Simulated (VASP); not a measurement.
Runs of VASP 6.6.1 on ReSe2. It takes space group P-3m1 (No. 164, trigonal). Conventional cell: a = 3.721 Å, b = 3.721 Å, c = 6.002 Å, α = 90.00°, β = 90.00°, γ = 120.00°. Re (site symmetry -3m) is surrounded by 6 Se at 2.63 Å. Se (site symmetry 3m) is surrounded by 3 Re at 2.63 Å. The cell comes from a database or a generator and needn't be the stable form of this composition.

```csv
spin,fixed moment (μB),gap on the mesh (eV),pressure (GPa),moment (μB),largest force (eV/Å)
"collinear, ferromagnetic start",-,none,-13.6,0.93,1.32
"non-collinear, random start, SOC",-,-,(a),1.02,1.24
"collinear, random start",-,none,-13.6,0.93,1.32
"collinear, ferromagnetic start",3,-,-8.0,3.00,1.07
"collinear, zero start",-,none,-14.0,0.00,(b)
```

Alike in all rows: task single point; level PBEsol; potentials or basis VASP PAW PBE potentials, release 64 (Re, Se); cell as given; k mesh 6 × 6 × 3; cutoff (eV) 520; smearing gaussian 0.05 eV.

Estimate the missing entries.

(a) -12.9; (b) 1.42.

Caveats: the PAW data sets were made with another functional, which shifts forces and pressure a little; this functional lacks dispersion, which binds the layers, so the pressure and a relaxed spacing across them are unreliable; the moment is held away from its start (some runs); the total moment is fixed, so each spin has its own Fermi level (some runs).

A k mesh can miss the band edges, and rows without SOC leave out spin-orbit coupling on Re, Se.

A gap of «none» marks a metal or a gap under the smearing width.

Wall time of the runs with 3 atoms in the input: PBEsol single point (4 runs), 35 to 45 s each; PBEsol single point with spin-orbit coupling, 9.2 min. They ran on one MPI rank of Intel Xeon 6975P-C (Granite Rapids). Launch command of the longest: `mpirun -np 1 vasp_ncl > vasp.out`. Each time covers all that its run computed. The hosts were shared with other jobs, which can slow a run.
